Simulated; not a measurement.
# ZrTiO4: the cost of one run

Program: an electronic-structure code. Level of theory: DFT PBE, scalar-relativistic, plane waves, PAW. These are calculated values, not measurements.

## 1. The starting structure

The structure is monoclinic, space group P2/c (No. 13). Conventional cell: a = 4.767 Å, b = 3.186 Å, c = 9.535 Å, α = 90.00°, β = 91.89°, γ = 90.00°. Zr (site symmetry -1) has 6 O at 2.09 to 2.13 Å as nearest neighbours. Ti (site symmetry 2) has 4 O at 1.83 to 1.98 Å as nearest neighbours. Around O (site symmetry 1) lie 1 Ti at 1.83 Å and 1 Zr at 2.13 Å. Around O (site symmetry 1) lie 1 Ti at 1.98 Å and 2 Zr at 2.09 Å.

As a file:

```xyz
12
Lattice="4.7674 0.0000 0.0000 0.0000 3.1857 0.0000 -0.3148 0.0000 9.5298" Properties=species:S:1:pos:R:3 pbc="T T T"
Zr    0.0000    1.5929    0.0000
Zr   -0.1574    1.5929    4.7649
Ti    2.1476    2.9085    7.1474
Ti    2.3050    0.2772    2.3825
O     1.2140    1.6158    8.0506
O     1.3714    1.5700    3.2857
O     3.5077    0.0000    8.5528
O     3.6651    3.1857    3.7879
O     0.7875    0.0000    5.7420
O     0.9449    3.1857    0.9771
O     3.0812    1.6158    6.2441
O     3.2386    1.5700    1.4792
```

The start is the relaxed end of an invented cell (made as: elements ordered on the sites of the TiO2 type, Zr/Ti on Ti (Cmmm, No. 65)), taken up again for a closer look.

## 2. The guess as it stands, on a coarse mesh

input.yaml

```yaml
crystal:
  lattice:
    - [4.7673837, 0.0, 0.0]
    - [0.0, 3.1857488, 0.0]
    - [-0.3147523, 0.0, 9.5298215]
  atoms:
    - { symbol: Zr, position: [0.0, 0.5, 0.0] }
    - { symbol: Zr, position: [0.0, 0.5, 0.5] }
    - { symbol: Ti, position: [0.5, 0.912983, 0.75] }
    - { symbol: Ti, position: [0.5, 0.087017, 0.25] }
    - { symbol: O, position: [0.310427, 0.507185, 0.844782] }
    - { symbol: O, position: [0.310427, 0.492815, 0.344782] }
    - { symbol: O, position: [0.795025, 8.0e-06, 0.897474] }
    - { symbol: O, position: [0.795025, 0.999992, 0.397474] }
    - { symbol: O, position: [0.204975, 8.0e-06, 0.602526] }
    - { symbol: O, position: [0.204975, 0.999992, 0.102526] }
    - { symbol: O, position: [0.689573, 0.507185, 0.655218] }
    - { symbol: O, position: [0.689573, 0.492815, 0.155218] }
basis:
  ecutwfc: 420
kpoints:
  mp_grid: { grid: [4, 6, 2] }
hamiltonian:
  xc: pbe
scf:
  occupations: { method: gaussian, width: 0.1 }
  lower_state_search: "off"
output:
  forces: true
  stress: true
  eigenvalues: true
```

The run is started by

```bash
$ dft run input.yaml --threads 4 --pin off --max-ram 8192MiB --backend cpu --events-out ev --progress --plain --runs-dir out
```

**Question.** How long does this run take on 4 threads of Arm Neoverse V2, shared host, and how much memory does it need?

About 2.8 s, with a peak of 0.61 GiB.
